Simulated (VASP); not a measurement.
# TiB₂: electric field gradients, by functional

TiB₂, P6/mmm (no. 191), 3 atoms in the cell.

| Functional | Vzz of B (V/Å²) | Vzz of Ti (V/Å²) | Time (s) |
|---|---|---|---|
| PBE | 5.27 | 20.51 | 5.3 |
| HSE06 | 5.29 | 21.89 | 467 |
| B3LYP | 5.91 | 21.30 | 305 |

## Input of the first row

INCAR:
```
SYSTEM = TiB2
GGA = PE ; PREC = Accurate
ENCUT = 500 ; EDIFF = 1E-7
LREAL = .False. ; LASPH = .True.
ALGO = Normal ; NELM = 120
LWAVE = .False. ; LCHARG = .False.
ISMEAR = 0 ; SIGMA = 0.02
KPAR = 2 ; LEFG = .True.
QUAD_EFG = 302 40.59
```

KPOINTS:
```
k-points
0
Gamma
  6 6 5
```

POSCAR:
```
TiB2
1.0
    3.0292000000      0.0000000000      0.0000000000
   -1.5146000000      2.6233641531      0.0000000000
    0.0000000000      0.0000000000      3.2284000000
Ti B
1 2
Direct
    0.0000000000      0.0000000000      0.0000000000
    0.6666666667      0.3333333333      0.5000000000
    0.3333333333      0.6666666667      0.5000000000
```

Commands:
```
cat potpaw_PBE.64/Ti_sv/POTCAR potpaw_PBE.64/B/POTCAR > POTCAR
mpirun -np 2 vasp_std > vasp.out
```

VASP 6.6.1 took 5.3 s on 2 cores (Intel Xeon Platinum 8259CL @ 2.50GHz (Skylake/Cascade Lake)), a shared host.
